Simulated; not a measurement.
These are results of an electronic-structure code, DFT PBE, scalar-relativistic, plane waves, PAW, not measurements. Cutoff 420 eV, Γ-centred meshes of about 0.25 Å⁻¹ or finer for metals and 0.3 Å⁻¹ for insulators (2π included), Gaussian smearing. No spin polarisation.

Relaxed structures of GeB2C2, with energies over the first row. Coordination counts C atoms around B and Ge (those within 1.25 times the shortest such distance or 1.15 times the sum of covalent radii; the shortest distance is added where it is long for a bond).

```tsv
#	form	sites	V (Å³/atom)	coordination	ΔE (meV/atom)
1	Pmm2	Ge 1a; B 1d, 1b; C 1b, 1d	10.9	Ge 6 from 2.5 Å, B 3	0
2	P-3m1	Ge 1a; B 2d; C 2d	9.5	Ge 6 from 3.0 Å, B 3	101
3	R-3m	Ge 3a; B 6c; C 6c	11.5	Ge 6 from 2.8 Å, B 3	104
```

A further structure, relaxed alike:

```
CELL_PARAMETERS angstrom
1.36561 0.78844 8.75637
-1.36561 0.78844 8.75637
0.00000 -1.57687 8.75637
ATOMIC_POSITIONS crystal
Ge 0.00000 0.00000 0.00000
B 0.75372 0.75372 0.75372
B 0.24628 0.24628 0.24628
C 0.91659 0.91659 0.91659
C 0.08341 0.08341 0.08341
```

Question: Place it among the others.

Answer: It is the lowest, 84 meV/atom below row 1, with space group R-3m (No. 166) and 11.3 Å³/atom. The shortest distance is 1.58 Å (B–C) in this cell and 1.57 Å (B–C) in row 1. Around Ge lie 2 C at 2.19 Å, 6 Ge at 2.73 Å and 6 B at 2.78 Å; around B lie 3 C at 1.58 Å, 6 B at 2.73 Å and 3 Ge at 2.78 Å; around C lie 3 B at 1.58 Å and 1 Ge at 2.19 Å.

Even the lowest cell shown lies +0.28 eV/atom against the elements' standard structures at this level. The k mesh leaves some 4 meV/atom of noise in the energy of each metallic cell. Weakly bound directions are ill-defined at this level, which has no dispersion term (R-3m at 11.3 Å³/atom, P-3m1, R-3m at 11.5 Å³/atom), and this can change margins and order among such cells. With atoms moved at random, the further cell came back. Row 1, row 2 and row 3 had no clear such test and can be saddle points. Some types were kept out of the candidates beforehand, so the set may lack a known form.

Wall-clock times, where recorded: PBE cell relaxation (4 runs, 5 atoms), 32 s to 2.1 min each on one thread; PBE phonon run, 8.8 min on 3 threads. They ran on Intel Xeon Platinum 8259CL (Skylake/Cascade Lake). Launch command of the longest: `dft run input.yaml --threads 3 --pin off --max-ram 7680MiB --backend cpu --events-out ev --progress --plain --runs-dir out`. The times give a sense of scale, and aren't a controlled comparison. The hosts were shared, and the program was a development build.
